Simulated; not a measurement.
Level of theory: DFT PBE, scalar-relativistic, plane waves, PAW. All cells share a 420 eV cutoff and Γ-centred k meshes spaced at most about 0.3 Å⁻¹ (2π included). No spin polarisation.

These are static total energies at zero pressure.

Compare these two cells of Na3LaO3, each relaxed at this level.

A.

```xyz
7
Lattice="4.1756 0.0000 0.0000 -0.6299 5.6020 0.0000 -1.7307 -2.5596 5.6192" Properties=species:S:1:pos:R:3 pbc="T T T"
Na    3.1465    2.2402    0.9381
Na   -0.7832   -0.7697    4.6636
Na    2.3817   -0.4761    1.2912
La    0.9494    2.0537    3.4061
O    -1.1083    0.9654    3.0762
O     1.0613    2.9822    1.3692
O     1.3070   -1.9166    4.9227
```

B.

```xyz
7
Lattice="4.8972 0.0000 0.0000 0.0000 4.8972 0.0000 0.0000 0.0000 4.8972" Properties=species:S:1:pos:R:3 pbc="T T T"
Na    0.0000    2.4486    0.0000
Na    0.0000    0.0000    2.4486
Na    2.4486    0.0000    0.0000
La    2.4486    2.4486    2.4486
O     2.4486    0.0000    2.4486
O     2.4486    2.4486    0.0000
O     0.0000    2.4486    2.4486
```

Problem. Which is lower in energy, and by how much?

Solution. B is lower, by 88 meV/atom. A has space group P1 (No. 1), 18.8 Å³/atom and a gap of 2.15 eV on its mesh; B has space group Pm-3m (No. 221), 16.8 Å³/atom and a gap of 1.02 eV. Counting O atoms around La and Na (those within 1.25 times the shortest such distance or 1.15 times the sum of covalent radii; a plus sign parts nearer from farther groups; a slash parts the counts of unlike sites), A has Na 3/3+1/4, La 4 and B has Na 4, La 6. The denser one is the lower, and pressure would at first widen the difference. Both come from invented guesses.

Kohn–Sham gaps at this level usually fall short of measured ones. Cells relaxed within their symmetry can be saddle points.
